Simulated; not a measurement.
Computed with an electronic-structure code, DFT PBE, scalar-relativistic, plane waves, PAW. All cells share a 420 eV cutoff and Γ-centred k meshes spaced at most about 0.3 Å⁻¹ (about 0.25 or finer for metals, 2π included). Collinear spin in cells that started with moments and kept them past the coarse steps, no spin elsewhere.

Each of these unrelaxed guesses is relaxed in cell and atoms within its symmetry. A guess keeps its type if space group and coordination stay and the shape of the cell changes little (axis ratios within about 15 %, angles within 6°); the volume may change.

1. HfMoSe4 (collinear spin from parallel moments)

```cif
data_structure
_symmetry_space_group_name_H-M 'P4/mmm'
_symmetry_Int_Tables_number 123
_cell_length_a 4.5343
_cell_length_b 4.5343
_cell_length_c 6.4202
_cell_angle_alpha 90.000
_cell_angle_beta 90.000
_cell_angle_gamma 90.000
_cell_volume 132.00
loop_
_atom_site_label
_atom_site_type_symbol
_atom_site_symmetry_multiplicity
_atom_site_Wyckoff_symbol
_atom_site_fract_x
_atom_site_fract_y
_atom_site_fract_z
_atom_site_occupancy
Hf1 Hf 1 a 0.00000 0.00000 0.00000 1
Mo1 Mo 1 d 0.50000 0.50000 0.50000 1
Se1 Se 4 i 0.50000 0.00000 0.74581 1
```

2. HfGe3W2

```cif
data_structure
_symmetry_space_group_name_H-M 'Cmmm'
_symmetry_Int_Tables_number 65
_cell_length_a 4.3485
_cell_length_b 12.6699
_cell_length_c 3.8786
_cell_angle_alpha 90.000
_cell_angle_beta 90.000
_cell_angle_gamma 90.000
_cell_volume 213.69
loop_
_atom_site_label
_atom_site_type_symbol
_atom_site_symmetry_multiplicity
_atom_site_Wyckoff_symbol
_atom_site_fract_x
_atom_site_fract_y
_atom_site_fract_z
_atom_site_occupancy
Hf1 Hf 2 d 0.00000 0.00000 0.50000 1
Ge1 Ge 4 i 0.50000 0.32974 0.00000 1
Ge2 Ge 2 b 0.50000 0.00000 0.00000 1
W1 W 4 i 0.00000 0.33478 0.00000 1
```

3. HfMoSe4 (collinear spin from parallel moments)

```cif
data_structure
_symmetry_space_group_name_H-M 'F-43m'
_symmetry_Int_Tables_number 216
_cell_length_a 8.4749
_cell_length_b 8.4749
_cell_length_c 8.4749
_cell_angle_alpha 90.000
_cell_angle_beta 90.000
_cell_angle_gamma 90.000
_cell_volume 608.70
loop_
_atom_site_label
_atom_site_type_symbol
_atom_site_symmetry_multiplicity
_atom_site_Wyckoff_symbol
_atom_site_fract_x
_atom_site_fract_y
_atom_site_fract_z
_atom_site_occupancy
Hf1 Hf 4 a 0.00000 0.00000 0.00000 1
Mo1 Mo 4 d 0.25000 0.25000 0.75000 1
Se1 Se 16 e 0.87485 0.37485 0.87485 1
```

4. Cd3Hg2O5

```cif
data_structure
_symmetry_space_group_name_H-M 'C2'
_symmetry_Int_Tables_number 5
_cell_length_a 6.5737
_cell_length_b 3.5981
_cell_length_c 14.6441
_cell_angle_alpha 90.000
_cell_angle_beta 98.281
_cell_angle_gamma 90.000
_cell_volume 342.77
loop_
_atom_site_label
_atom_site_type_symbol
_atom_site_symmetry_multiplicity
_atom_site_Wyckoff_symbol
_atom_site_fract_x
_atom_site_fract_y
_atom_site_fract_z
_atom_site_occupancy
Cd1 Cd 4 c 0.90000 0.10000 0.60000 1
Cd2 Cd 2 a 0.00000 0.60000 0.00000 1
Hg1 Hg 4 c 0.80000 0.60000 0.20000 1
O1 O 2 b 0.00000 0.77000 0.50000 1
O2 O 4 c 0.70000 0.27000 0.30000 1
O3 O 4 c 0.90000 0.27000 0.10000 1
```

Question: Which keep their type?

Answer: Guesses 1 and 3 keep their type.

```tsv
guess	kept	start group	end group	V start (Å³/atom)	V end	b/a and c/a, end over start	nearest neighbours start	nearest neighbours end
1	yes	P4/mmm	P4/mmm	22.0	22.2	1.00, 1.00	Hf 8, Mo 8, Se 5	Hf 8, Mo 8, Se 5
2	no	Cmmm	Cmmm	17.8	18.2	1.03, 0.61	Ge 2/3, Hf 8, W 4	Ge 4/7, Hf 10, W 6
3	yes	F-43m	F-43m	25.4	19.8	1.00, 1.00	Hf 16, Mo 16, Se 6	Hf 16, Mo 16, Se 6
4	no	C2	C2/m	17.1	16.3	-	Cd 2, Hg 2, O 2	Cd 6, Hg 2, O 1/6
```

Neighbours count within 15 % of an atom's shortest distance; end groups are read at 0.02 Å (0.05 Å in metals).

Spin–orbit coupling, which can matter for Hf, Hg and W, is left out. The magnetic state reached may not be the lowest. Cells relaxed within their symmetry can be saddle points.

In counts of neighbours, a slash parts the counts of unlike sites.

Cost: 4 of the runs behind this (PBE cell relaxation; inputs of 6 to 10 atoms) needed 4.3 to 10 min of wall time each, on 1 to 4 threads of Arm Neoverse V1. Launch command of the longest: `dft run input.yaml --threads 1 --pin off --max-ram 2560MiB --backend cpu --events-out ev --progress --plain --runs-dir out`. The hosts were shared, so the times are rough. The program was a development build.
